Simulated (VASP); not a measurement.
# CrO2 (P-3m1) in VASP: single point with PBE+U

Aim: the single point of CrO2 with PBE+U.

Program: VASP 6.6.1. These are calculated values, not measurements. Logs are shortened: lines on timing, memory, paths and dates and some standing lists are left out, and cuts for length are marked.

## (1) Starting point

It takes space group P-3m1 (No. 164, trigonal). Conventional cell: a = 2.780 Å, b = 2.780 Å, c = 4.485 Å, α = 90.00°, β = 90.00°, γ = 120.00°. Cr (site symmetry -3m) has 6 O at 1.96 Å as nearest neighbours. O (site symmetry 3m) is surrounded by 3 Cr at 1.96 Å.

Measurements of this composition are mostly on another form, of space group No. 136.

## (2) Single point, PBE+U

Input file INCAR:

```
SYSTEM = CrO2
PREC = Accurate
ENCUT = 520
EDIFF = 1E-7
ISMEAR = 0
SIGMA = 0.05
LREAL = .FALSE.
LASPH = .TRUE.
NELM = 150
ALGO = Normal
ISIF = 2
LWAVE = .FALSE.
LCHARG = .FALSE.
LMAXMIX = 4
LDAU = .TRUE.
LDAUTYPE = 2
LDAUL = 2 -1
LDAUU = 3 0
LDAUJ = 0 0
LDAUPRINT = 1
GGA = PE
NBANDS = 19
```

Input file KPOINTS:

```
Automatic mesh
0
G
  8 8 4
  0 0 0
```

Input file POSCAR:

```
CrO2
1.0
    2.7798784700      0.0000000000      0.0000000000
   -1.3899392400      2.4074453800      0.0000000000
    0.0000000000      0.0000000000      4.4845209400
Cr O
1 2
Direct
    0.0000000000      0.0000000000      0.0000000000
    0.3333333333      0.6666666667      0.2520000000
    0.6666666667      0.3333333333      0.7480000000
```

Potentials or basis: VASP PAW PBE potentials, release 64 (Cr_pv, O).

The run is started by

```bash
$ cat potpaw_PBE.64/Cr_pv/POTCAR potpaw_PBE.64/O/POTCAR > POTCAR
$ mpirun -np 1 vasp_std > vasp.out
```

OUTCAR:

```text
SYSTEM = CrO2
   PREC = Accurate
   ENCUT = 520
   EDIFF = 1E-7
   ISMEAR = 0
   LREAL = .FALSE.
   LASPH = .TRUE.
   NELM = 150
   ISIF = 2
   GGA = PE

 ion  position               nearest neighbor table
   1  0.000  0.000  0.000-   3 1.96   2 1.96   3 1.96   2 1.96   3 1.96   2 1.96
   2  0.333  0.667  0.252-   1 1.96   1 1.96   1 1.96
   3  0.667  0.333  0.748-   1 1.96   1 1.96   1 1.96

  LATTYP: Found a hexagonal cell.
 ALAT       =     2.7798784700
 C/A-ratio  =     1.6132075515

  Lattice vectors:

 A1 = (   2.7798784700,   0.0000000000,   0.0000000000)
 A2 = (  -1.3899392400,   2.4074453800,   0.0000000000)
 A3 = (   0.0000000000,   0.0000000000,   4.4845209400)

Analysis of symmetry for initial positions (statically):
=====================================================================
 Subroutine PRICEL returns:
 Original cell was already a primitive cell.

 Routine SETGRP: Setting up the symmetry group for a
 hexagonal supercell.

 Subroutine GETGRP returns: Found 12 space group operations
 (whereof 12 operations were pure point group operations)
 out of a pool of 24 trial point group operations.

The static configuration has the point symmetry D_3d.

Analysis of symmetry for dynamics (positions and initial velocities):
=====================================================================
 Subroutine PRICEL returns:
 Original cell was already a primitive cell.

 Routine SETGRP: Setting up the symmetry group for a
 hexagonal supercell.

 Subroutine GETGRP returns: Found 12 space group operations
 (whereof 12 operations were pure point group operations)
 out of a pool of 24 trial point group operations.

The dynamic configuration has the point symmetry D_3d.

 Subroutine INISYM returns: Found 12 space group operations
 (whereof 12 operations are pure point group operations),
 and found     1 'primitive' translations

----------------------------------------------------------------------------------------

                                     Primitive cell

  volume of cell :      30.0122

  direct lattice vectors                    reciprocal lattice vectors
     2.779878470  0.000000000  0.000000000     0.359727956  0.207689033  0.000000000
    -1.389939240  2.407445380  0.000000000     0.000000000  0.415378064  0.000000000
     0.000000000  0.000000000  4.484520940     0.000000000  0.000000000  0.222989259

  length of vectors
     2.779878470  2.779878477  4.484520940     0.415378065  0.415378064  0.222989259

  position of ions in fractional coordinates (direct lattice)
     0.000000000  0.000000000  0.000000000
     0.333333333  0.666666667  0.252000000
     0.666666667  0.333333333  0.748000000

  ion indices of the primitive-cell ions
   primitive index   ion index
                 1           1
                 2           2
                 3           3

----------------------------------------------------------------------------------------

 KPOINTS: Automatic mesh

Automatic generation of k-mesh.
 Grid dimensions read from file:
 generate k-points for:    8    8    4

 Generating k-lattice:

  Cartesian coordinates                     Fractional coordinates (reciprocal lattice)
     0.044965995  0.025961129  0.000000000     0.125000000  0.000000000  0.000000000
     0.000000000  0.051922258  0.000000000     0.000000000  0.125000000  0.000000000
     0.000000000  0.000000000  0.055747315     0.000000000  0.000000000  0.250000000

  Length of vectors
     0.051922258  0.051922258  0.055747315

  Shift w.r.t. Gamma in fractional coordinates (k-lattice)
     0.000000000  0.000000000  0.000000000

 Subroutine IBZKPT returns following result:
 ===========================================

 Found     35 irreducible k-points:

 Following reciprocal coordinates:
            Coordinates               Weight
  0.000000  0.000000  0.000000      1.000000
  0.125000  0.000000  0.000000      6.000000
  0.250000  0.000000  0.000000      6.000000
  0.375000  0.000000  0.000000      6.000000
  0.500000  0.000000  0.000000      3.000000
  0.125000  0.125000  0.000000      6.000000
[... 16 lines left out ...]
 -0.125000  0.500000  0.250000     12.000000
  0.250000  0.250000  0.250000     12.000000
 [... further k-points ...]
   k-points           NKPTS =     35   k-points in BZ     NKDIM =     35   number of bands    NBANDS=     19
   number of dos      NEDOS =    301   number of ions     NIONS =      3
   total plane-waves  NPLWV =  20736
   dimension x,y,z NGX =    24 NGY =   24 NGZ =   36
   dimension x,y,z NGXF=    48 NGYF=   48 NGZF=   72
   ions per type =               1   2
   NGX,Y,Z   is equivalent  to a cutoff of  14.35, 14.35, 13.35 a.u.
   NGXF,Y,Z  is equivalent  to a cutoff of  28.71, 28.71, 26.69 a.u.
 SYSTEM =  CrO2
   PREC   = accura    normal or accurate (medium, high low for compatibility)
   ISTART =      0    job   : 0-new  1-cont  2-samecut
   ICHARG =      2    charge: 1-file 2-atom 10-const
   ISPIN  =      1    spin polarized calculation?
   LNONCOLLINEAR =      F non collinear calculations
   LSORBIT =      F    spin-orbit coupling
   LASPH  =      T    aspherical Exc in radial PAW
   ENCUT  =  520.0 eV  38.22 Ry    6.18 a.u.   5.17  5.17  8.34*2*pi/ulx,y,z
   NELM   =    150;   NELMIN=  2; NELMDL= -5     # of ELM steps
   EDIFF  = 0.1E-06   stopping-criterion for ELM
   LREAL  =      F    real-space projection
   EDIFFG = 0.1E-05   stopping-criterion for IOM
   NSW    =      0    number of steps for IOM
   IBRION =     -1    ionic relax: 0-MD 1-quasi-New 2-CG
   NFREE  =      0    steps in history (QN), initial steepest desc. (CG)
   ISIF   =      2    stress and relaxation
   ISYM   =      2    0-nonsym 1-usesym 2-fastsym
   POTIM  = 0.5000    time-step for ionic-motion
   TEBEG  =    0.0;   TEEND  =   0.0 temperature during run
   PSTRESS=    0.0 pullay stress
   NELECT =      24.0000    total number of electrons
   NUPDOWN=      -1.0000    fix difference up-down
   EMIN   =  10.00;   EMAX   =-10.00  energy-range for DOS
   EFERMI =   0.00;   METHOD = LEGACY
   ISMEAR =     0;   SIGMA  =   0.05  broadening in eV -4-tet -1-fermi 0-gaus
   EFERMI_NEDOS =   21; number of points for ismear=-14 and -15
   IALGO  =     38    algorithm
   IMIX   =      4    mixing-type and parameters
     AMIX     =   0.40;   BMIX     =  1.00
     AMIX_MAG =   1.60;   BMIX_MAG =  1.00
  volume/ion in A,a.u.               =      10.00        67.51
  Fermi-wavevector in a.u.,A,eV,Ry     =   1.519541  2.871516 31.415926  2.309005
  Thomas-Fermi vector in A             =   2.628513
   LORBIT       =      0    0 simple, 1 ext, 2 COOP (PROOUT), +10 PAW based schemes
 LDA+U is selected, type is set to LDAUTYPE =  2
   angular momentum for each species LDAUL =     2   -1
   U (eV)           for each species LDAUU =   3.0  0.0
   J (eV)           for each species LDAUJ =   0.0  0.0
   GGA     = PE    functional components
   LHFCALC =     F    Hartree Fock is set to
   AEXX    =    0.0000 exact exchange contribution
   IVDW    =     0    specifies the selected vdW correction
   LEPSILON=     F    determine dielectric tensor
   LRPA    =     F    only Hartree local field effects (RPA)
 non-spin polarized calculation
 Gauss-broadening in eV      SIGMA  =   0.05
  energy-cutoff  :      520.00
  volume of cell :       30.01
 maximum number of plane-waves:       819
 NGX is ok and might be reduce to    24
   NGX = 11   NGY = 11   NGZ = 17

atom =   1  type =  1  l = 2

 onsite density matrix

spin component  1

  0.3912  0.0000  0.0000  0.0738  0.0000
  0.0000  0.4881  0.0000 -0.0000  0.0738
  0.0000  0.0000  0.2710  0.0000  0.0000
  0.0738 -0.0000  0.0000  0.4881 -0.0000
  0.0000  0.0738  0.0000 -0.0000  0.3912

spin component  2

  0.3912  0.0000  0.0000  0.0738  0.0000
  0.0000  0.4881  0.0000 -0.0000  0.0738
  0.0000  0.0000  0.2710  0.0000  0.0000
  0.0738 -0.0000  0.0000  0.4881 -0.0000
  0.0000  0.0738  0.0000 -0.0000  0.3912

 occupancies and eigenvectors

  o =  0.2710  v = -0.0000  0.0000  1.0000  0.0000 -0.0000  0.0000  0.0000  0.0000  0.0000  0.0000      0.0000  0.0000  0.0000  0.0000  0.0000  0.0000  0.0000  0.0000  0.0000  0.0000
  o =  0.2710  v =  0.0000  0.0000  0.0000  0.0000  0.0000 -0.0000  0.0000  1.0000  0.0000 -0.0000      0.0000  0.0000  0.0000  0.0000  0.0000  0.0000  0.0000  0.0000  0.0000  0.0000
  o =  0.3514  v = -0.8215  0.1703 -0.0000  0.4432 -0.3156  0.0000  0.0000  0.0000  0.0000  0.0000      0.0000  0.0000  0.0000  0.0000  0.0000  0.0000  0.0000  0.0000  0.0000  0.0000
  o =  0.3514  v =  0.0000  0.0000  0.0000  0.0000  0.0000 -0.8215  0.1703 -0.0000  0.4432 -0.3156      0.0000  0.0000  0.0000  0.0000  0.0000  0.0000  0.0000  0.0000  0.0000  0.0000
  o =  0.3514  v = -0.3156 -0.4432  0.0000  0.1703  0.8215  0.0000  0.0000  0.0000  0.0000  0.0000      0.0000  0.0000  0.0000  0.0000  0.0000  0.0000  0.0000  0.0000  0.0000  0.0000
  o =  0.3514  v =  0.0000  0.0000  0.0000  0.0000  0.0000 -0.3156 -0.4432  0.0000  0.1703  0.8215      0.0000  0.0000  0.0000  0.0000  0.0000  0.0000  0.0000  0.0000  0.0000  0.0000
  o =  0.5280  v =  0.0000  0.0000  0.0000  0.0000  0.0000 -0.4432 -0.3156 -0.0000 -0.8215 -0.1703      0.0000  0.0000  0.0000  0.0000  0.0000  0.0000  0.0000  0.0000  0.0000  0.0000
  o =  0.5280  v = -0.4432 -0.3156 -0.0000 -0.8215 -0.1703  0.0000  0.0000  0.0000  0.0000  0.0000      0.0000  0.0000  0.0000  0.0000  0.0000  0.0000  0.0000  0.0000  0.0000  0.0000
  o =  0.5280  v =  0.1703 -0.8215 -0.0000  0.3156 -0.4432  0.0000  0.0000  0.0000  0.0000  0.0000      0.0000  0.0000  0.0000  0.0000  0.0000  0.0000  0.0000  0.0000  0.0000  0.0000
  o =  0.5280  v =  0.0000  0.0000  0.0000  0.0000  0.0000  0.1703 -0.8215 -0.0000  0.3156 -0.4432      0.0000  0.0000  0.0000  0.0000  0.0000  0.0000  0.0000  0.0000  0.0000  0.0000

 number of electron      24.0000001 magnetization

 Free energy of the ion-electron system (eV)
  ---------------------------------------------------
  ext. energy  EPLUGINS =         0.00000000
  ---------------------------------------------------
  free energy    TOTEN  =       -20.36027143 eV

  energy without entropy =      -20.35928768  energy(sigma->0) =      -20.35977955

 E-fermi :   4.9835     XC(G=0): -11.6265

 val. band max:        4.9181305071   @ k =   0.1250   0.1250   0.2500
 cond. band min:       4.9939930752   @ k =   0.1250   0.1250   0.0000
 fundamental gap:      0.0758625682
 Fermi energy:         4.9834825798

 k-point     1 :       0.0000    0.0000    0.0000
  band No.  band energies     occupation
      1     -39.4112      2.00000
      2     -39.3223      2.00000
      3     -39.3223      2.00000
      4     -14.7037      2.00000
      5     -12.8595      2.00000
      6      -1.5924      2.00000
[... 11 lines left out ...]
     18      11.9233      0.00000
     19      15.3846      0.00000

 k-point     2 :       0.1250    0.0000    0.0000
  band No.  band energies     occupation
      1     -39.4018      2.00000
      2     -39.3718      2.00000
      3     -39.3332      2.00000
      4     -14.5018      2.00000
      5     -12.8779      2.00000
      6      -1.3042      2.00000
[... 11 lines left out ...]
     18      12.6469      0.00000
     19      16.2650      0.00000

 k-point     3 :       0.2500    0.0000    0.0000
  band No.  band energies     occupation
      1     -39.4903      2.00000
      2     -39.3783      2.00000
      3     -39.3593      2.00000
      4     -13.9868      2.00000
      5     -12.9223      2.00000
      6      -0.6029      2.00000
[... 11 lines left out ...]
     18      14.1500      0.00000
     19      18.1882      0.00000

 k-point     4 :       0.3750    0.0000    0.0000
  band No.  band energies     occupation
      1     -39.6066      2.00000
      2     -39.3854      2.00000
      3     -39.3550      2.00000
      4     -13.4313      2.00000
      5     -12.9558      2.00000
      6      -1.0982      2.00000
[... 407 lines left out ...]
     18      15.7541      0.00000
     19      19.3035      0.00000

 k-point    23 :      -0.1250    0.5000    0.2500
  band No.  band energies     occupation
      1     -39.6276      2.00000
      2     -39.4235      2.00000
      3     -39.3456      2.00000
      4     -13.2795      2.00000
      5     -12.8603      2.00000
      6      -1.3795      2.00000
[... 11 lines left out ...]
     18      15.8865      0.00000
     19      18.5217      0.00000

 k-point    24 :       0.2500    0.2500    0.2500
  band No.  band energies     occupation
      1     -39.5903      2.00000
      2     -39.4614      2.00000
      3     -39.3456      2.00000
      4     -13.1574      2.00000
      5     -12.9951      2.00000
      6      -0.8320      2.00000
[... 11 lines left out ...]
     18      16.5100      0.00000
     19      18.6906      0.00000

 [... further k-points ...]

------------------------ aborting loop because EDIFF is reached ----------------------------------------

  FORCE on cell =-STRESS in cart. coord.  units (eV):
  Direction    XX          YY          ZZ          XY          YZ          ZX
  --------------------------------------------------------------------------------------
  -------------------------------------------------------------------------------------
  Total       -1.7288244     -1.7288244     -2.1481273      0.0000000      0.0000000      0.0000000
  in kB      -92.2918064    -92.2918068   -114.6759331      0.0000002      0.0000000      0.0000000
  external PRESSURE =     -99.7531821 kB  Pullay stress =       0.0000000 kB

 VOLUME and BASIS-vectors are now :
 -----------------------------------------------------------------------------
  energy-cutoff  :      520.00
  volume of cell :       30.01
      direct lattice vectors                 reciprocal lattice vectors
     2.779878470  0.000000000  0.000000000     0.359727956  0.207689033  0.000000000
    -1.389939240  2.407445380  0.000000000     0.000000000  0.415378064  0.000000000
     0.000000000  0.000000000  4.484520940     0.000000000  0.000000000  0.222989259

 POSITION                                       TOTAL-FORCE (eV/Angst)
 -----------------------------------------------------------------------------------
      0.00000      0.00000      0.00000         0.000000      0.000000      0.000000
     -0.00000      1.60496      1.13010         0.000000      0.000000     -1.671047
      1.38994      0.80248      3.35442        -0.000000      0.000000      1.671047
 -----------------------------------------------------------------------------------
    total drift:                                0.000000     -0.000000      0.000000

  FREE ENERGIE OF THE ION-ELECTRON SYSTEM (eV)
  ---------------------------------------------------
  free  energy   TOTEN  =       -20.3602714252 eV

  energy  without entropy=      -20.3592876799  energy(sigma->0) =      -20.35977955
```

Wall time 49 s (1 thread of Intel Xeon Platinum 8259CL at 2.50GHz (Skylake/Cascade Lake), shared host); peak memory 0.16 GiB.

Results:

| Item | Value |
| --- | --- |
| Free energy | -20.3603 eV |
| Pressure | -10.0 GPa |
| Largest force | 1.671 eV/Å |
| Band gap on the k mesh | none (metal or under the smearing width) |

Forces on the atoms (eV/Å):
```
Cr   0.000  0.000  0.000
O    0.000  0.000 -1.671
O    0.000  0.000  1.671
```

Stress tensor (GPa, compression positive):
```
 -9.23   0.00   0.00
  0.00  -9.23   0.00
  0.00   0.00 -11.47
```

Eigenvalues of the final occupation matrices:
| site | spin | trace | eigenvalues |
| --- | --- | --- | --- |
| site 1 d | 1 | 2.03 | 0.27 0.35 0.35 0.53 0.53 |
| site 1 d | 2 | 2.03 | 0.27 0.35 0.35 0.53 0.53 |

Caveat: the run has no spin polarisation; U without spin polarisation on a metal has little footing; forces of over 1 eV/Å show positions far from the minimum, so gaps and moduli don't describe the material at rest. Spin polarisation is off, so any magnetic state and its effect on volume and gap are missing.
